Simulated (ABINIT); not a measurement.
# SiCl2 (P-4m2) in ABINIT: equation of state

How stiff is SiCl2 in PBE, and what volume does it want? The cell is scaled to several volumes.

All numbers are computed with ABINIT 10.8.3 (patched build); they aren't measurements. Logs are shortened: lines on timing, memory, paths and dates and some standing lists are left out, and cuts for length are marked. The log counts tension as positive stress, the text compression.

## 1. The crystal as given

The structure is tetragonal, space group P-4m2 (No. 115). The conventional cell has a = 4.559 Å, b = 4.559 Å, c = 3.322 Å, α = 90.00°, β = 90.00°, γ = 90.00°. Si (site symmetry -4m2) is surrounded by 4 Cl at 2.38 Å. Cl (site symmetry 2mm) is surrounded by 2 Si at 2.38 Å.

The cell was built by a generator and needn't be a form met in nature.

## 2. Equation of state, PBE

Input file run.abi:

```
# Datasets: one volume each
ndtset 7
getwfk -1
scalecart1 3*0.9795861087
scalecart2 3*0.9864848297
scalecart3 3*0.9932883884
scalecart4 3*1.0000000000
scalecart5 3*1.0066227096
scalecart6 3*1.0131594038
scalecart7 3*1.0196128224

# Pseudopotentials
pp_dirpath "./"
pseudos "Si.GGA_PBE-JTH.xml, Cl.GGA_PBE-JTH.xml"

# Structure
acell 4.55882 4.55882 3.32178 Angstrom
rprim
     1.0000000000     0.0000000000     0.0000000000
     0.0000000000     1.0000000000     0.0000000000
     0.0000000000     0.0000000000     1.0000000000
ntypat 2
znucl 14 17
natom 3
typat 1 2 2
xred
     0.0000000000     0.0000000000     0.0000000000
     0.5000000000     0.0000000000     0.2019900000
     0.0000000000     0.5000000000     0.7980100000

# Plane-wave basis
ecut 25.0
pawecutdg 47.0
pawxcdev 0

# k points
kptopt 1
ngkpt 6 6 8
nshiftk 1
shiftk 0.0 0.0 0.0

# Exchange and correlation
ixc 11

# Bands and occupations
nband 13
occopt 3
tsmear 0.00183747

# SCF cycle
nstep 100
tolvrs 1.0e-9

# Output
iomode 3
prtwf 1
prtden 0
prteig 0
prtebands 0
```

Potentials or basis: JTH PAW PBE v2.0.

Launch:

```bash
> abinit run.abi > log 2>&1
```

run.abo:

```text
.Version 10.8.3 of ABINIT
 DATASET    1 : space group P-4 m 2 (#115); Bravais tP (primitive tetrag.)
================================================================================
 Values of the parameters that define the memory need for DATASET  1.
     intxc =       0    ionmov =       0      iscf =      17    lmnmax =       8
     lnmax =       4     mgfft =      40  mpssoang =       2    mqgrid =    3001
     natom =       3  nloc_mem =       2    nspden =       1   nspinor =       1
    nsppol =       1      nsym =       8    n1xccc =       1    ntypat =       2
    occopt =       3   xclevel =       2
       mpw =        2638          nfft =       48000          nkpt =          50
 PAW method is used; the additional fine FFT grid is defined by:
   mgfftf=        54    nfftf =    116640
================================================================================
================================================================================
[... 71 lines left out ...]
 DATASET    7 : space group P-4 m 2 (#115); Bravais tP (primitive tetrag.)
================================================================================
 Values of the parameters that define the memory need for DATASET  7.
     intxc =       0    ionmov =       0      iscf =      17    lmnmax =       8
     lnmax =       4     mgfft =      40  mpssoang =       2    mqgrid =    3001
     natom =       3  nloc_mem =       2    nspden =       1   nspinor =       1
    nsppol =       1      nsym =       8    n1xccc =       1    ntypat =       2
    occopt =       3   xclevel =       2
       mpw =        2984          nfft =       48000          nkpt =          50
 PAW method is used; the additional fine FFT grid is defined by:
   mgfftf=        60    nfftf =    144000
================================================================================
================================================================================

--------------------------------------------------------------------------------
------------- Echo of variables that govern the present computation ------------
--------------------------------------------------------------------------------
 -outvars: echo values of preprocessed input variables --------
            acell      8.6149212573E+00  8.6149212573E+00  6.2772544505E+00 Bohr
              amu      2.80855000E+01  3.54527000E+01
             ecut      2.50000000E+01 Hartree
           getwfk          -1
              ixc          11
           jdtset        1    2    3    4    5    6    7
         kptrlatt        6    0    0      0    6    0      0    0    8
          kptrlen1     4.91928901E+01
          kptrlen2     4.95393303E+01
          kptrlen3     4.98809917E+01
          kptrlen4     5.02180356E+01
          kptrlen5     5.05506151E+01
          kptrlen6     5.08788750E+01
          kptrlen7     5.12029530E+01
            natom           3
            nband          13
           ndtset           7
            ngfft          40      40      30
          ngfftdg1         54      54      40
          ngfftdg2         54      54      40
          ngfftdg3         54      54      40
          ngfftdg4         54      54      40
          ngfftdg5         54      54      40
[... 130 lines left out ...]
 getcut: wavevector=  0.0000  0.0000  0.0000  ngfft=  54  54  40
         ecut(hartree)=     47.000   => boxcut(ratio)=   2.07341

--- Pseudopotential description ------------------------------------------------
- pspini: atom type   1  psp file is ./Si.GGA_PBE-JTH.xml
 Pseudopotential format is: paw10
 basis_size (lnmax)=  4 (lmn_size=  8), orbitals=   0   0   1   1
 Spheres core radius: rc_sph= 1.90944987
 Shapefunction is BESSEL type: shapef(r,l)=aa(1,l)*jl(q(1,l)*r)+aa(2,l)*jl(q(2,l)*r)
 Radius for shape functions =  1.60149249
 Compensation charge density is not taken into account in XC energy/potential

- pspini: atom type   2  psp file is ./Cl.GGA_PBE-JTH.xml
 Pseudopotential format is: paw10
 basis_size (lnmax)=  4 (lmn_size=  8), orbitals=   0   0   1   1
 Spheres core radius: rc_sph= 1.80364889
 Shapefunction is SIN type: shapef(r)=[sin(pi*r/rshp)/(pi*r/rshp)]**2
 Radius for shape functions =  1.25423680
 Compensation charge density is not taken into account in XC energy/potential

   2.54537732E+02                                ecore*ucvol(ha*bohr**3)
--------------------------------------------------------------------------------

[... 1311 lines left out ...]
-Cartesian components of stress tensor (GPa)         [Pressure= -3.4820E-01 GPa]
- sigma(1 1)=  1.01291150E+00  sigma(3 2)=  0.00000000E+00
- sigma(2 2)=  1.01291150E+00  sigma(3 1)=  0.00000000E+00
- sigma(3 3)= -9.81208273E-01  sigma(2 1)=  0.00000000E+00

== END DATASET(S) ==============================================================
================================================================================

 -outvars: echo values of variables after computation  --------
            acell      8.6149212573E+00  8.6149212573E+00  6.2772544505E+00 Bohr
           etotal1    -3.4271942682E+01
           etotal2    -3.4273111312E+01
           etotal3    -3.4274001846E+01
           etotal4    -3.4274631491E+01
           etotal5    -3.4275026340E+01
           etotal6    -3.4275213893E+01
           etotal7    -3.4275248699E+01
            fcart1    -0.0000000000E+00 -0.0000000000E+00  6.5683765728E-29
                      -0.0000000000E+00 -0.0000000000E+00  8.9282161416E-05
                      -0.0000000000E+00 -0.0000000000E+00 -8.9282161416E-05
            fcart2    -0.0000000000E+00 -0.0000000000E+00 -0.0000000000E+00
                      -0.0000000000E+00 -0.0000000000E+00 -4.8195933494E-05
                      -0.0000000000E+00 -0.0000000000E+00  4.8195933494E-05
            fcart3    -0.0000000000E+00 -0.0000000000E+00 -1.2955533403E-28
                      -0.0000000000E+00 -0.0000000000E+00 -5.6134196452E-04
                      -0.0000000000E+00 -0.0000000000E+00  5.6134196452E-04
            fcart4    -0.0000000000E+00 -0.0000000000E+00 -2.1684043456E-19
[... 52 lines left out ...]
           xangst3     0.0000000000E+00  0.0000000000E+00  0.0000000000E+00
                       2.2641114854E+00  0.0000000000E+00  6.6646307671E-01
                       0.0000000000E+00  2.2641114854E+00  2.6330224261E+00
           xangst4     0.0000000000E+00  0.0000000000E+00  0.0000000000E+00
                       2.2794100000E+00  0.0000000000E+00  6.7096634220E-01
                       0.0000000000E+00  2.2794100000E+00  2.6508136578E+00
           xangst5     0.0000000000E+00  0.0000000000E+00  0.0000000000E+00
                       2.2945058705E+00  0.0000000000E+00  6.7540995744E-01
                       0.0000000000E+00  2.2945058705E+00  2.6683692269E+00
           xangst6     0.0000000000E+00  0.0000000000E+00  0.0000000000E+00
                       2.3094056766E+00  0.0000000000E+00  6.7979585923E-01
                       0.0000000000E+00  2.3094056766E+00  2.6856967851E+00
           xangst7     0.0000000000E+00  0.0000000000E+00  0.0000000000E+00
                       2.3241156635E+00  0.0000000000E+00  6.8412588591E-01
                       0.0000000000E+00  2.3241156635E+00  2.7028035953E+00
             xred      0.0000000000E+00  0.0000000000E+00  0.0000000000E+00
                       5.0000000000E-01  0.0000000000E+00  2.0199000000E-01
                       0.0000000000E+00  5.0000000000E-01  7.9801000000E-01
 Calculation completed.
```

Run time: 5.8 min. Hardware: 1 thread of Arm Neoverse V1, shared host; peak memory 0.18 GiB.

What came out:

| Property | Result |
| --- | --- |
| Equilibrium volume | 24.22 Å³/atom |
| Bulk modulus at fixed shape and positions | 27 GPa |
| Pressure derivative of the bulk modulus | 5.8 (rough: it moves with the points fitted) |

Energy against volume, from the lowest point:
```tsv
volume (Å³/atom)	energy (meV/atom)
21.631	29.99
22.092	19.39
22.552	11.31
23.012	5.60
23.472	2.02
23.932	0.32
24.393	0.00
```

Caveat: pressures at fixed basis lie under the slope of the energies; the cell was scaled at fixed shape and fractional positions, which overstates the stiffness of a crystal with free parameters, most of all of layers and chains.
